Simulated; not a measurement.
Computed with DFT PBE, scalar-relativistic, plane waves, PAW. All cells share a 420 eV cutoff and Γ-centred k meshes spaced at most about 0.3 Å⁻¹ (2π included). No spin polarisation.

All energies are static (0 K, no zero-point motion).

Two relaxed structures of LiBeF3:

1.

```
CELL_PARAMETERS angstrom
8.36564 -1.40888 0.00000
8.36564 1.40888 0.00000
-0.30926 0.00000 4.68829
ATOMIC_POSITIONS crystal
Li 0.65204 0.65204 0.40902
Li 0.35356 0.35356 0.47203
Be 0.00426 0.00426 0.60135
Be 0.23873 0.23873 0.94607
F 0.07954 0.07954 0.42093
F 0.92185 0.92185 0.42763
F 0.69285 0.69285 0.83925
F 0.31946 0.31946 0.83583
F 0.50877 0.50877 0.77111
F 0.23567 0.23567 0.27677
```

2.

```
CELL_PARAMETERS angstrom
3.49782 0.00000 0.00000
0.00000 3.49782 0.00000
0.00000 0.00000 3.49782
ATOMIC_POSITIONS crystal
Li 0.50000 0.50000 0.50000
Be 0.00000 0.00000 0.00000
F 0.50000 0.00000 0.00000
F 0.00000 0.00000 0.50000
F 0.00000 0.50000 0.00000
```

**Question.** Which form is favoured at zero pressure, and by what margin per atom?

**Answer.** Cell 1 is lower, by 253 meV/atom. Cell 1 has space group Cm (No. 8), 11.1 Å³/atom and a gap of 7.23 eV on its mesh; cell 2 has the cubic perovskite type, space group Pm-3m (No. 221), 8.6 Å³/atom and a gap of 7.52 eV. Counting F atoms around Be and Li (those within 1.25 times the shortest such distance or 1.15 times the sum of covalent radii; a plus sign parts nearer from farther groups; the shortest distance is added where it is long for a bond; a slash parts the counts of unlike sites), cell 1 has Li 3+1/2+3, Be 4 and cell 2 has Li 12 from 2.5 Å, Be 6. The lower one is the more open, so pressure narrows the difference. In cell 1, around Li on its first site lie 2 F at 1.86 Å and 3 F at 2.09–2.11 Å; around Be on its first site lie 4 F at 1.56–1.62 Å; F on its first site has 1 Be at 1.56 Å and 2 Li at 1.86 Å; 7 more sites not described. In cell 2, around Li lie 12 F at 2.47 Å; Be is surrounded by 6 F at 1.75 Å; F has 2 Be at 1.75 Å, 4 Li at 2.47 Å and 8 F at 2.47 Å. Origin: cell 1, invented, then shaken at random and relaxed again; cell 2, invented. Shaken at random and relaxed again, cell 2 falls into a cell with space group Amm2 (No. 38), 295 meV/atom lower and the lowest form computed, so it is a saddle point or a shallow minimum.

Kohn–Sham gaps at this level usually fall short of measured ones. Cells without such a test can be saddle points. Some candidate types were left out of the draw beforehand, so a known form may be missing.
